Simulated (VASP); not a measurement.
# CuO (F-43m) in VASP: further runs, part 2 of 2

VASP 6.6.1.

## (3) Equation of state, r2SCAN, 12.10 Å³/atom (volume scaled by 0.96)

File INCAR:

```
SYSTEM = CuO
  PREC = Accurate
  ENCUT = 520
  EDIFF = 1E-6
  ISMEAR = -1
  SIGMA = 0.05
  LREAL = .False.
  LASPH = .True.
  NELM = 100
  ALGO = Normal
  ISIF = 2
  LWAVE = .False.
  LCHARG = .False.
  METAGGA = R2SCAN
  LMIXTAU = .True.
```

File KPOINTS:

```
regular mesh
0
Gamma
  10 10 10
  0 0 0
```

File POSCAR:

```
CuO
1.0
    0.0000000000      2.2957995131      2.2957995131
    2.2957995131      0.0000000000      2.2957995131
    2.2957995131      2.2957995131      0.0000000000
Cu O
1 1
Direct
    0.0000000000      0.0000000000      0.0000000000
    0.2500000000      0.2500000000      0.2500000000
```

Potentials or basis: VASP PAW PBE potentials, release 64 (Cu, O).

Started as:

```
cat potpaw_PBE.64/Cu/POTCAR potpaw_PBE.64/O/POTCAR > POTCAR
mpirun -np 1 vasp_std > vasp.out
```

Run time: 28 s. Hardware: 1 thread of Intel Xeon Platinum 8488C (Sapphire Rapids), shared host; peak memory 0.15 GiB.

It converged, with:

| Property | Result |
| --- | --- |
| Free energy | -17.8209 eV |
| Pressure | -10.5 GPa |
| Band gap on the k mesh | none (metal or under the smearing width) |

Caveat: the PAW data sets were made with another functional, which shifts forces and pressure a little; an odd number of electrons without spin polarisation forces a metal; a magnetic or distorted state may lie lower; the run has no spin polarisation; semilocal functionals often make such compounds metallic where correlation or magnetic order opens a gap, which also shifts bond lengths.

## (4) Equation of state, r2SCAN, 12.35 Å³/atom (volume scaled by 0.98)

File INCAR:

```
ALGO     = Normal         # electronic algorithm
EDIFF    = 1E-6           # SCF threshold, eV
ENCUT    = 520            # plane-wave cutoff, eV
ISIF     = 2              # what is computed and relaxed
ISMEAR   = -1             # smearing method
LASPH    = T              # aspherical terms in the spheres
LCHARG   = F              # write CHGCAR
LMIXTAU  = T            
LREAL    = F              # projectors in reciprocal space
LWAVE    = F              # write WAVECAR
METAGGA  = R2SCAN         # meta-GGA
NELM     = 60             # most SCF steps
PREC     = Accurate       # precision mode
SIGMA    = 0.05           # smearing width, eV
```

File KPOINTS:

```
k-points
0
Gamma
  10 10 10
```

File POSCAR:

```
CuO
1.0
    0.0000000000      2.3116331135      2.3116331135
    2.3116331135      0.0000000000      2.3116331135
    2.3116331135      2.3116331135      0.0000000000
Cu O
1 1
Direct
    0.0000000000      0.0000000000      0.0000000000
    0.2500000000      0.2500000000      0.2500000000
```

Started as:

```
cat potpaw_PBE.64/Cu/POTCAR potpaw_PBE.64/O/POTCAR > POTCAR
mpirun -np 1 vasp_std > vasp.out
```

Run time: 27 s. Hardware: 1 thread of Intel Xeon Platinum 8488C (Sapphire Rapids), shared host; peak memory 0.15 GiB.

The run converged. Its results:

```
Free energy            : -17.7851 eV
Pressure               : -12.6 GPa
Band gap on the k mesh : none (metal or under the smearing width)
```

Caveat: the PAW data sets were made with another functional, which shifts forces and pressure a little; an odd number of electrons without spin polarisation forces a metal; a magnetic or distorted state may lie lower; the run has no spin polarisation; semilocal functionals often make such compounds metallic where correlation or magnetic order opens a gap, which also shifts bond lengths.

## (5) Equation of state, r2SCAN, 12.86 Å³/atom (volume scaled by 1.02)

File INCAR:

```
SYSTEM = CuO
PREC = Accurate ; ENCUT = 520
EDIFF = 1E-6 ; ISMEAR = -1
SIGMA = 0.05 ; LREAL = .False.
LASPH = .True. ; NELM = 60
ALGO = Normal ; ISIF = 2
LWAVE = .False. ; LCHARG = .False.
METAGGA = R2SCAN ; LMIXTAU = .True.
```

File KPOINTS:

```
Automatic mesh
0
Gamma
  10 10 10
  0 0 0
```

File POSCAR:

```
CuO
1.0
    0.0000000000      2.3426654489      2.3426654489
    2.3426654489      0.0000000000      2.3426654489
    2.3426654489      2.3426654489      0.0000000000
Cu O
1 1
Direct
    0.0000000000      0.0000000000      0.0000000000
    0.2500000000      0.2500000000      0.2500000000
```

Started as:

```
cat potpaw_PBE.64/Cu/POTCAR potpaw_PBE.64/O/POTCAR > POTCAR
mpirun -np 1 vasp_std > vasp.out
```

Wall time 56 s (1 thread of Intel Xeon Platinum 8488C (Sapphire Rapids), shared host); peak memory 0.17 GiB.

Results (log left out):

- Free energy: -17.6961 eV
- Pressure: -16.0 GPa
- Band gap on the k mesh: none (metal or under the smearing width)

Caveat: the PAW data sets were made with another functional, which shifts forces and pressure a little; an odd number of electrons without spin polarisation forces a metal; a magnetic or distorted state may lie lower; the run has no spin polarisation; semilocal functionals often make such compounds metallic where correlation or magnetic order opens a gap, which also shifts bond lengths.

## (6) Equation of state, r2SCAN, 13.11 Å³/atom (volume scaled by 1.04)

File INCAR:

```
SYSTEM = CuO
ALGO = Normal ; EDIFF = 1E-7
ENCUT = 520 ; ISIF = 2
ISMEAR = -1 ; LASPH = .TRUE.
LCHARG = .FALSE. ; LMIXTAU = .TRUE.
LREAL = .FALSE. ; LWAVE = .FALSE.
METAGGA = R2SCAN ; NELM = 80
PREC = Accurate ; SIGMA = 0.05
```

File KPOINTS:

```
k-points
0
G
  10 10 10
  0 0 0
```

File POSCAR:

```
CuO
1.0
    0.0000000000      2.3578779885      2.3578779885
    2.3578779885      0.0000000000      2.3578779885
    2.3578779885      2.3578779885      0.0000000000
Cu O
1 1
Direct
    0.0000000000      0.0000000000      0.0000000000
    0.2500000000      0.2500000000      0.2500000000
```

Potentials or basis: VASP PAW PBE potentials, release 64 (Cu, O).

Started as:

```
cat potpaw_PBE.64/Cu/POTCAR potpaw_PBE.64/O/POTCAR > POTCAR
mpirun -np 1 vasp_std > vasp.out
```

Run time: 58 s. Hardware: 1 thread of Intel Xeon Platinum 8488C (Sapphire Rapids), shared host; peak memory 0.17 GiB.

It converged, with:

| Quantity | Value |
| --- | --- |
| Free energy | -17.6440 eV |
| Pressure | -17.4 GPa |
| Band gap on the k mesh | none (metal or under the smearing width) |

Caveat: the PAW data sets were made with another functional, which shifts forces and pressure a little; an odd number of electrons without spin polarisation forces a metal; a magnetic or distorted state may lie lower; the run has no spin polarisation; semilocal functionals often make such compounds metallic where correlation or magnetic order opens a gap, which also shifts bond lengths.

## (7) Equation of state, r2SCAN, 13.36 Å³/atom (volume scaled by 1.06)

File INCAR:

```
  ALGO = Normal
  EDIFF = 1E-6
  ENCUT = 520
  ISIF = 2
  ISMEAR = -1
  LASPH = T
  LCHARG = F
  LMIXTAU = T
  LREAL = F
  LWAVE = F
  METAGGA = R2SCAN
  NELM = 80
  PREC = Accurate
  SIGMA = 0.05
```

File KPOINTS:

```
k-points
0
Gamma
  10 10 10
```

File POSCAR:

```
CuO
1.0
    0.0000000000      2.3728967245      2.3728967245
    2.3728967245      0.0000000000      2.3728967245
    2.3728967245      2.3728967245      0.0000000000
Cu O
1 1
Direct
    0.0000000000      0.0000000000      0.0000000000
    0.2500000000      0.2500000000      0.2500000000
```

Started as:

```
cat potpaw_PBE.64/Cu/POTCAR potpaw_PBE.64/O/POTCAR > POTCAR
mpirun -np 1 vasp_std > vasp.out
```

It took 55 s on 1 thread of Intel Xeon Platinum 8488C (Sapphire Rapids), shared host; peak memory 0.17 GiB.

Results (log left out):

```
Free energy            : -17.5878 eV
Pressure               : -18.7 GPa
Band gap on the k mesh : none (metal or under the smearing width)
```

Caveat: the PAW data sets were made with another functional, which shifts forces and pressure a little; an odd number of electrons without spin polarisation forces a metal; a magnetic or distorted state may lie lower; the run has no spin polarisation; semilocal functionals often make such compounds metallic where correlation or magnetic order opens a gap, which also shifts bond lengths.

## (8) Elastic constants, r2SCAN

File POSCAR:

```
CuO
1.0
    0.0000000000      2.3272527300      2.3272527300
    2.3272527300      0.0000000000      2.3272527300
    2.3272527300      2.3272527300      0.0000000000
Cu O
1 1
Direct
    0.0000000000      0.0000000000      0.0000000000
    0.2500000000      0.2500000000      0.2500000000
```

File INCAR.step1:

```
ALGO = Normal
EDIFF = 1E-8
EDIFFG = -0.002
ENCUT = 600
IBRION = 2
ISIF = 3
ISMEAR = 0
LASPH = T
LCHARG = F
LMIXTAU = T
LREAL = F
LWAVE = F
METAGGA = R2SCAN
NELM = 100
NSW = 40
PREC = Accurate
SIGMA = 0.05
```

File INCAR.step2:

```
ALGO = Normal
EDIFF = 1E-8
ENCUT = 600
IBRION = 6
ISIF = 3
ISMEAR = 0
LASPH = T
LCHARG = F
LMIXTAU = T
LREAL = F
LWAVE = F
METAGGA = R2SCAN
NELM = 100
NFREE = 2
NSW = 1
POTIM = 0.015
PREC = Accurate
SIGMA = 0.05
```

File KPOINTS:

```
k-points
0
Gamma
  7 7 7
```

Started as:

```
cat potpaw_PBE.64/Cu/POTCAR potpaw_PBE.64/O/POTCAR > POTCAR
cp INCAR.step1 INCAR
mpirun -np 1 vasp_std > vasp.out
cp CONTCAR POSCAR
cp INCAR.step2 INCAR
mpirun -np 1 vasp_std > vasp.out
```

Run time: 22 min. Hardware: 1 thread of Intel Xeon Platinum 8488C (Sapphire Rapids), shared host; peak memory 0.22 GiB.

Results (log left out):

```yaml
Relaxed_volume: 11.14 Å³/atom
Relaxed_cell: a = 3.158 Å, b = 3.158 Å, c = 3.158 Å, α = 60.00°, β = 60.00°, γ = 60.00°
Space_group_after_relaxing_to_0.05_Å: F-43m (No. 216)
Elastic_constants_C11_C12_C44: 171, 152, 37 GPa
Voigt_bulk_modulus: 159 GPa
Highest_phonon_frequency_at_Γ_LO-TO_splitting_left_out: 322 cm⁻¹
```

Step by step:
```tsv
step	energy change (eV)	largest force (eV/Å)	pressure (GPa)	volume (Å³)
1	0.0000	0.0000	-14.66	25.21
2	-0.1233	0.0000	8.63	21.23
3	-0.1505	0.0000	-0.07	22.29
4	-0.1504	0.0000	0.34	22.23
5	-0.1505	0.0000	-0.18	22.30
6	-0.1505	0.0000	-0.05	22.28
7	-0.1505	0.0000	0.00	22.28
```

Final structure:
```yaml
crystal:
  lattice:
    - [0.00000, 2.23329, 2.23329]
    - [2.23329, 0.00000, 2.23329]
    - [2.23329, 2.23329, 0.00000]
  atoms:
    - { symbol: Cu, position: [0.00000, 0.00000, 0.00000] }
    - { symbol: O, position: [0.25000, 0.25000, 0.25000] }
```

Phonon frequencies in cm⁻¹ (negative: imaginary):
| q point | frequencies |
| --- | --- |
| (0.000, 0.000, 0.000) | -3 -3 -3 322 322 322 |

Elastic tensor in Voigt notation (GPa, in the Cartesian axes of the cell as first typed):
```
171 152 152   0   0   0
152 171 152   0   0   0
152 152 171   0   0   0
  0   0   0  37   0   0
  0   0   0   0  37   0
  0   0   0   0   0  37
```

Clamped-ion elastic tensor (GPa):
```
171 152 152   0   0   0
152 171 152   0   0   0
152 152 171   0   0   0
  0   0   0  90   0   0
  0   0   0   0  90   0
  0   0   0   0   0  90
```

Caveat: the PAW data sets were made with another functional, which shifts forces and pressure a little; the run has no spin polarisation.
